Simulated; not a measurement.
Free-standing sheet of InAsH2 (a trial structure of the chair type), cell area 16.452 Å²:

```
CELL_PARAMETERS angstrom
4.35857 0.00000 0.00000
-2.17929 3.77463 0.00000
0.00000 0.00000 32.00000
ATOMIC_POSITIONS crystal
In 0.33333 0.66667 0.51359
As 0.66667 0.33333 0.48665
H 0.33333 0.66667 0.56778
H 0.66667 0.33333 0.43917
```

These are results of DFT PBE+D3(BJ), scalar-relativistic, plane waves, PAW, not measurements. Cutoff 420 eV; k points 9×9×1 on the computed 4-atom cell (Γ-centred); Gaussian smearing, width 0.02 eV; no spin polarisation. The sheet is isolated along c (Coulomb cut-off).

In an external field along +c, atoms held, its energy changes by 14.495 meV a cell at +0.2 V/Å and by -28.733 meV at −0.2 V/Å.

Problem. What dipole and polarisability along c does the sheet have?

Solution. ΔE = −pF − αF²/2. The odd part gives p = −[ΔE(+F) − ΔE(−F)]/(2F) = -0.1081 e·Å a cell (-0.519 D; the two faces differ). The even part gives α = −[ΔE(+F) + ΔE(−F)]/F² = 0.3559 e·Å²/V.

Problem. What thickness does that polarisability stand for?

Solution. α/(ε0·A) = 0.3559 × 180.95/16.452 = 3.91 Å. For a slab of thickness t and dielectric constant ε this equals t(1 − 1/ε), so it is the thickness over which the sheet would screen the field wholly.

Problem. Predict the energy change at +0.35 V/Å.

Solution. −p·0.35 − α·0.35²/2 = 16.02 meV; the calculation gives 16.02 meV, so the response is still linear.

Wall times with 4 atoms in the input: PBE+D3(BJ) single point (3 runs), 11 to 12 s each; PBE+D3(BJ) cell relaxation, 39 s. They ran on one thread (processor not recorded). Each time covers all that its run computed. The program was a development build.
